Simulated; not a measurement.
Computed with an electronic-structure code, DFT PBE, scalar-relativistic, plane waves, PAW. All cells share a 420 eV cutoff and Γ-centred k meshes spaced at most about 0.3 Å⁻¹ (about 0.25 or finer for metals, 2π included). No spin polarisation.

Each guess is relaxed in cell and atoms at zero pressure, on a coarse mesh first where it starts far from rest and then on a converged one. The steps can't lower the symmetry of the start, but it can rise. Energies are static (0 K, no zero-point motion).

Two unrelaxed guesses for Zr4ScO:

A.

```xyz
6
Lattice="0.0000 3.5421 3.5421 3.5421 0.0000 3.5421 3.5421 3.5421 0.0000" Properties=species:S:1:pos:R:3 pbc="T T T"
Zr    4.4354    4.4354    2.6487
Zr    2.6487    4.4354    4.4354
Zr    2.6487    2.6487    2.6487
Zr    4.4354    2.6487    4.4354
Sc    0.0000    0.0000    0.0000
O     5.3131    5.3131    5.3131
```

B.

```xyz
6
Lattice="0.0000 3.7955 3.7955 3.7955 0.0000 3.7955 3.7955 3.7955 0.0000" Properties=species:S:1:pos:R:3 pbc="T T T"
Zr    4.4767    4.4767    4.4767
Zr    3.1144    3.1144    4.4767
Zr    3.1144    4.4767    3.1144
Zr    4.4767    3.1144    3.1144
Sc    1.8978    1.8978    1.8978
O     5.6933    5.6933    5.6933
```

Question: Which guess leads to the lower structure, and by how much?

Answer: B ends lower, by 0.57 eV/atom. A: F-43m at 14.8 Å³/atom → F-43m at 22.8 Å³/atom; B: F-43m at 18.2 Å³/atom → F-43m at 30.2 Å³/atom. Counting Sc or Zr atoms around O (for each partner element, those within 1.25 times its shortest distance or 1.15 times the sum of covalent radii, where it is the nearest in units of that sum or under 1.3; the shortest distance is added where it is long for a bond), the end of A has O 12 from 3.4 Å and the end of B has O 4. End of A. Conventional cell: a = 8.174 Å. Zr is surrounded by 6 Zr at 2.81–2.97 Å, 3 Sc at 3.38 Å and 3 O at 3.40 Å; around Sc lie 12 Zr at 3.38 Å and 4 O at 3.54 Å; O is surrounded by 12 Zr at 3.40 Å and 4 Sc at 3.54 Å (long contacts). End of B. Conventional cell: a = 8.984 Å. Around Zr lie 1 O at 2.08 Å, 3 Zr at 2.95 Å, 3 Zr at 3.40 Å and 3 Sc at 3.70 Å; around Sc lie 12 Zr at 3.70 Å; O has 4 Zr at 2.08 Å.

Ends held by symmetry can be saddle points. Neither end is the lowest form computed: that has space group P4/mmm (No. 123) and lies 0.57 eV/atom below the better end. Even the lowest of the cells shown lies +0.06 eV/atom against the elements. A magnetic state wasn't ruled out in cells without spin, among them F-43m at 30.2 Å³/atom, F-43m at 22.8 Å³/atom. Some candidate types were left out of the draw beforehand, so a known form may be missing.
